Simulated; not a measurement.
Two free-standing sheets computed with an electronic-structure code: TlS (GaSe-type monolayer, relaxed with r2SCAN, a = 4.001 Å); YN (honeycomb monolayer, relaxed with r2SCAN, a = 3.795 Å). Levels count from the vacuum; they are Kohn-Sham or hybrid levels of free sheets, without interface dipoles, strain from stacking or quasiparticle shifts. No magnetic order and no zero-point or thermal terms; whether a cell exists isn't addressed.

```json
{"level": "PBE", "TlS valence top (eV)": "-6.34", "TlS conduction bottom (eV)": "-5.53", "YN valence top (eV)": "-3.21", "YN conduction bottom (eV)": "-2.41"}
{"level": "r2SCAN", "TlS valence top (eV)": "-6.61", "TlS conduction bottom (eV)": "-5.58", "YN valence top (eV)": "-3.33", "YN conduction bottom (eV)": "-2.19"}
{"level": "HSE06", "TlS valence top (eV)": "-6.89", "TlS conduction bottom (eV)": "-5.47", "YN valence top (eV)": "-3.92", "YN conduction bottom (eV)": "-2.10"}
{"level": "HSE06+SOC", "TlS valence top (eV)": "-6.87", "TlS conduction bottom (eV)": "-5.43", "YN valence top (eV)": "-3.85", "YN conduction bottom (eV)": "-2.10"}
{"level": "PBE0", "TlS valence top (eV)": "-7.24", "TlS conduction bottom (eV)": "-5.19", "YN valence top (eV)": "-4.32", "YN conduction bottom (eV)": "-1.77"}
```

Q: Work out the band offsets of the pair with HSE06+SOC.

A: Valence offset: -3.85 − (-6.87) = 3.02 eV, with YN on top. Conduction offset: |-5.43 − (-2.10)| = 3.33 eV, with TlS lower.

Q: Which type of alignment is that, and where do carriers collect?

A: Type III: the conduction bottom of TlS lies 1.58 eV below the valence top of YN, so charge would flow and shift the levels. All levels in the table give this type.

Q: What is the lattice mismatch?

A: (3.795 − 4.001)/4.001 = -5.1 %, so a stack forms a moiré pattern or strains both layers.

Q: Do the edges of TlS straddle the water redox levels at pH 0, −4.44 and −5.67 eV?

A: The conduction bottom, -5.43 eV, lies 0.99 eV below H⁺/H₂, and the valence top, -6.87 eV, 1.20 eV below O₂/H₂O: no.

Only the levels marked +SOC include spin-orbit coupling.

Where an edge lies off the special points, it is a point of the mesh or the k point where a search put PBE's edge or least direct gap, reused for the other functionals, whose own edges may lie a little apart; PBE's own value is read along its path and can be a few hundredths of an eV high.

The meshes of the hybrids are coarse, so their gaps aren't converged to the digits shown.

Run times: 7 of the runs behind this (inputs of 2 atoms) took 5.5 to 41 s of wall time each (median 29 s), on 2 threads of AMD EPYC 7R13 (Zen 3), plus one NVIDIA H100 GPU for 5 of the runs. Of these: PBE band structure, 5.5 s on 2 threads; r2SCAN single point, 9.2 s on 2 threads; r2SCAN relaxation, 14 s on one NVIDIA H100 GPU, with 2 threads; PBE0 single point, 29 s on one NVIDIA H100 GPU, with 2 threads; HSE06 single point, 32 s on one NVIDIA H100 GPU, with 2 threads; PBE relaxation, 39 s on one NVIDIA H100 GPU, with 2 threads. The times give a sense of scale, and aren't a controlled comparison. The hosts were shared with other jobs. The program was a development build.
